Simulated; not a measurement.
## Gd2SeO2 (Ce2O2S-type structure)

Computed with an electronic-structure code (plane waves, PAW, 420 eV cutoff): HSE06, scalar-relativistic, collinear spin, Γ-centred 6×6×4 mesh, 0.05 eV Gaussian smearing. The datasets are the program's generated set soft_2.

```yaml
crystal:
  lattice:
    - [3.88881, 0.00000, 0.00000]
    - [-1.94440, 3.36780, 0.00000]
    - [0.00000, 0.00000, 6.87985]
  atoms:
    - { symbol: Gd, position: [0.33333, 0.66667, 0.28964] }
    - { symbol: Gd, position: [0.66667, 0.33333, 0.71036] }
    - { symbol: O, position: [0.33333, 0.66667, 0.62570] }
    - { symbol: O, position: [0.66667, 0.33333, 0.37430] }
    - { symbol: Se, position: [0.00000, 0.00000, 0.00000] }
```

The start was a prototype's sites filled with these elements; the Crystallography Open Database holds the compound in this structure.

Magnetic state: ferromagnetic, site spin moments Gd 6.88 μB.

The volume is at zero pressure for this level.

Path: Γ–M–K–Γ–A–L–H–A | L–M | H–K, with Γ = (0.000, 0.000, 0.000), M = (0.500, 0.000, 0.000), K = (0.333, 0.333, 0.000), A = (0.000, 0.000, 0.500), L = (0.500, 0.000, 0.500), H = (0.333, 0.333, 0.500) in reciprocal vectors of the calculation's cell.

Q: Is it a metal or an insulator, and if it has a gap, where are the band edges on this path?

A: An insulator with a gap of 2.89 eV on the path, the valence band topping at A and the conduction band bottoming at K; the smallest direct gap is 3.25 eV.

Levels between -4 and 4 eV from the Fermi level at the path's named points:
| point | spin | below E_F (eV) | above E_F (eV) |
| --- | --- | --- | --- |
| Γ | up | -2.48 -1.57 -1.57 | 1.77 3.07 3.07 3.72 |
| Γ | down | -2.67 -1.73 -1.73 | 1.68 3.65 3.65 3.72 |
| M | up | -3.16 -2.62 | 2.06 3.89 |
| M | down | -3.28 -2.64 | 2.20 3.52 |
| K | up | -3.93 -3.93 -3.73 | 1.45 3.93 |
| K | down | -3.95 -3.95 -3.74 | 1.90 3.99 |
| A | up | -3.71 -1.45 -1.45 | 2.50 3.48 3.60 3.60 3.85 3.85 |
| A | down | -3.90 -1.64 -1.64 | 2.49 3.17 3.94 3.94 |
| L | up | -3.66 -3.29 -2.69 | 2.90 2.96 3.85 |
| L | down | -3.69 -3.40 -2.69 | 2.85 2.97 4.00 |
| H | up | -3.85 -3.23 -3.23 | 2.18 2.73 |
| H | down | -3.94 -3.87 -3.29 -3.29 | 2.48 3.25 |

Formal charges Gd³⁺, O²⁻, Se²⁻ leave Gd³⁺ with an open 4f⁷ shell. A part-filled shell gives a gap only if something splits it: here on each such atom exchange fills one spin channel and leaves the other empty, so the half-filled shell acts almost as a closed one, and the gap is 2.89 eV.

Within 0.6 eV of the edges the projected states are 81 % Se 4p at the top of the valence band and 82 % Gd 5d at the bottom of the conduction band. The lowest excitation takes an electron from Se back to Gd, as in ionic insulators.

Under the hybrid only the volume was relaxed: the cell's shape and the atoms' positions come from a cheaper relaxation on a coarse mesh. No spin–orbit coupling, a notable omission for heavy elements. The run wasn't fully tested for a lower electronic state. Site moments are of spin, integrated over atomic spheres. No antiparallel order was tried.

Timing: the HSE06 single point behind this (5 atoms in its input) needed 14 min on 4 threads of Arm Neoverse V2, with a peak memory of 3.3 GiB. Launch command: `dft run input.yaml --threads 4 --pin off --max-ram 8192MiB --backend cpu --events-out ev --progress --plain --runs-dir out`. The host was shared with other jobs. The program was a development build.
